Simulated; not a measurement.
## ZrO2 with Te replacing O: Gradients around a point defect

Defect: Te replacing O, neutral cell, 48 atoms; a supercell of ZrO2 (space group Pca2_1) built from a Materials Project structure (computed, not necessarily an observed phase), with the ions relaxed around the defect (PBE).

```xyz
48
Lattice="-5.2834 5.0747 5.1011 5.2834 -5.0747 5.1011 5.2834 5.0747 -5.1011" Properties=species:S:1:pos:R:3 pbc="T T T"
Zr   -0.1268    3.5421    3.8732
Zr    5.5511   -1.3071    3.6982
Zr    5.4147    3.7604   -1.3139
Zr    5.3703    3.7488    3.7847
Zr    2.7819    1.3771    3.7799
Zr    2.8467    1.3526   -1.4174
Zr    8.2152    1.9472   -1.1994
Zr    2.7334    6.3771   -1.2843
Zr    5.1538    1.3112    1.2604
Zr   -0.1314    6.3962    1.2211
Zr   -0.1816    1.3193    6.3900
Zr   -0.1997    1.3455    1.2421
Zr    2.5151    3.5492    0.9870
Zr    2.4738    3.7035    6.2486
Zr   -2.8786    3.7635    6.3057
Zr    2.4393   -1.2700    6.4542
O     1.1905    2.2960    2.4594
O     1.3526    2.3277    7.5380
O     1.2559    7.4469    2.5354
O     6.4681    2.3326    2.5683
Te    2.2576    4.5930    3.4591
O     7.3117   -0.4286    3.0966
O     1.9945   -0.4161    3.1905
O     1.9395   -0.4143    8.3039
O     4.6109    0.4152    3.1986
O    -0.7087    5.3398    3.0461
O     4.7597    5.6870    3.2396
O     4.6411    5.4957   -1.9146
O     3.8929    2.6293    2.3842
O     3.9402    2.7638   -2.6346
O     3.9850   -2.1354    2.4741
O    -1.5061    2.6787    2.5706
O     0.7904    4.7343    0.4652
O     5.8367   -0.5176    0.7699
O     0.6163   -0.4012    0.6009
O     0.6387   -0.4169    5.7761
O     4.0879    2.6243   -0.1316
O     4.0673    2.6716    5.0581
O    -1.3954    2.6363    5.1615
O     4.1366   -2.1177    5.1817
O     3.3173    0.3430    0.5153
O     3.2858    0.4266    5.7349
O     3.3802    5.3182    0.4989
O     8.5607    0.5293    0.7934
O     1.3739    2.2452   -0.1503
O     1.2617    2.1900    5.0452
O     1.3586    7.4279   -0.0296
O     6.6893    2.4215    0.0413
```

Atom numbers follow the list; atoms alike are taken as one site, whose name carries the number of the first.

The defect sits at fractional position (0.7916, 0.5527, 0.6662).

Method: Kohn–Sham DFT, r2SCAN, plane waves and PAW, scalar-relativistic, 500 eV cutoff, Γ-centred 3×3×3 k-points, Fermi–Dirac smearing 0.01 eV.

V_zz is the principal component of the electric field gradient with the largest magnitude, η = (V_xx − V_yy)/V_zz and C_Q = eQV_zz/h.

Moments used: Q(91Zr) = -176.0 mb; Q(17O) = -25.58 mb. A dash for C_Q marks nuclei without such a moment.

The last gradient column comes from a run on the pure host: its own cell of 12 atoms at the same lattice, r2SCAN, 5×5×5 k-points, ions relaxed with PBE. Small differences can come from the two k-meshes.

Q: What gradients do the nuclei at and around the defect feel?

A: The run is not spin-polarised.

```csv
site,atoms alike,distance (Å),V_zz (10²¹ V/m²),η,C_Q (MHz),V_zz (η) in the pure host
Te,1,0.00,11.70,0.56,–,O -2.61 (0.62)
Zr7,1,2.56,14.26,0.88,-60.7,-4.10 (0.90)
Zr1,1,2.64,12.72,0.58,-54.1,-4.10 (0.90)
Zr13,1,2.70,9.10,0.56,-38.7,-4.10 (0.90)
O17,1,2.72,2.91,0.55,-1.80,2.13 (0.16)
O27,1,2.74,-4.55,0.28,2.81,-2.61 (0.62)
O28,1,5.09,-2.68,0.64,1.66,-2.61 (0.62)
Zr2,1,5.32,5.98,0.46,-25.5,-4.10 (0.90)
```

The nearest sites are listed, then the nearest (where missing) and the farthest of each element: 8 of 48 sites, with |V_zz| up to 10.75 on the others.

Against the pure host, among the host's own atoms, the gradient tensor moves most on Zr7 at 2.56 Å, by 15.89 along its most changed direction (V_zz from -4.10 to 14.26, now along another axis); on Zr2, the farthest listed (5.32 Å), it moves by 5.64. On Zr7, Zr1, Zr13 and Zr2 the largest value lies along another axis than in the host, so the two V_zz can't be compared directly.

The impurity has 6 Zr at 2.56–3.27 Å; also 1 Zr at 3.74 Å. It stands 0.5 Å off the host's site.

The defect repeats with the cell of 48 atoms, so it feels its images. O28 and Zr2 lie about as near to a second image as to the first, so V_zz and η there (zeros too) aren't those beside a lone defect. Without spin–orbit coupling the gradients at and beside Te can be off by some per cent, at some sites by more. The cell keeps the host's lattice, and with the defect in it the r2SCAN pressure is 7 GPa. Where η is near 1 the sign of V_zz means little.

Of two timed runs behind this (inputs of 12 to 48 atoms), the shorter needed 58 s of wall time and the longer 1.9 min, on 1 to 4 threads of Arm Neoverse V2 or Intel Xeon Platinum 8488C (Sapphire Rapids). Launch command of the longer: `dft run input.yaml --threads 4 --pin off --max-ram 8192MiB --backend cpu --events-out ev --progress --plain --runs-dir out`. The machines were shared, and the program was a development build.
